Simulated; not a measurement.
Theory: DFT PBE, scalar-relativistic, plane waves, PAW. Settings: cutoff 420 eV, Γ-centred meshes spaced at most about 0.3 Å⁻¹, and about 0.25 Å⁻¹ or finer for metals (2π included), Gaussian smearing. No spin polarisation.

Each guess is relaxed in cell and atoms at zero pressure, on a coarse mesh first where it starts far from rest and then on a converged one. The steps can't lower the symmetry of the start, but it can rise. Energies are static (0 K, no zero-point motion).

Two unrelaxed guesses for GaBiSe4:

A.

Space group F-43m (No. 216). a = 8.897 Å, b = 8.897 Å, c = 8.897 Å, α = 90.00°, β = 90.00°, γ = 90.00°
```csv
atom,site,symmetry,x,y,z
Ga,4a,-43m,0.0000,0.0000,0.0000
Bi,4c,-43m,0.2500,0.2500,0.2500
Se,16e,.3m,0.8751,0.3751,0.1249
```

B.

Space group P4/mmm (No. 123). a = 4.819 Å, b = 4.819 Å, c = 7.540 Å, α = 90.00°, β = 90.00°, γ = 90.00°
```csv
atom,site,symmetry,x,y,z
Ga,1b,4/mmm,0.0000,0.0000,0.5000
Bi,1a,4/mmm,0.0000,0.0000,0.0000
Se,1d,4/mmm,0.5000,0.5000,0.5000
Se,2g,4mm,0.0000,0.0000,0.2802
Se,1c,4/mmm,0.5000,0.5000,0.0000
```

Question: Where do they end, and which end is lower?

Answer: B ends lower, by 259 meV/atom. A: F-43m at 29.3 Å³/atom → F-43m at 23.9 Å³/atom; B: P4/mmm at 29.2 Å³/atom → P4/mmm at 28.7 Å³/atom. Counting Se atoms around Bi and Ga (those within 1.25 times the shortest such distance or 1.15 times the sum of covalent radii; a plus sign parts nearer from farther groups; the shortest distance is added where it is long for a bond), the end of A has Ga 12 from 3.4 Å, Bi 12 from 3.4 Å and the end of B has Ga 2+4, Bi 6. End of A. Conventional cell: a = 8.313 Å. Around Ga lie 12 Se at 3.44 Å and 4 Bi at 3.60 Å; around Bi lie 12 Se at 3.45 Å and 4 Ga at 3.60 Å; around Se lie 6 Se at 2.92–2.96 Å, 3 Ga at 3.44 Å and 3 Bi at 3.45 Å. End of B. Conventional cell: a = 4.033 Å, c = 10.593 Å. Ga is surrounded by 2 Se at 2.38 Å and 4 Se at 2.85 Å; Bi has 6 Se at 2.85–2.92 Å; around Se on a site of symmetry 4/mmm lie 4 Ga at 2.85 Å; 2 more sites not described.

Ends held by symmetry can be saddle points. Neither end is the lowest form computed: that has space group P2/c (No. 13) and lies 0.44 eV/atom below the better end. Even the lowest of the cells shown lies +0.17 eV/atom against the elements. These runs have no spin–orbit coupling, which can matter for Bi. Some candidate types were left out of the draw beforehand, so a known form may be missing.
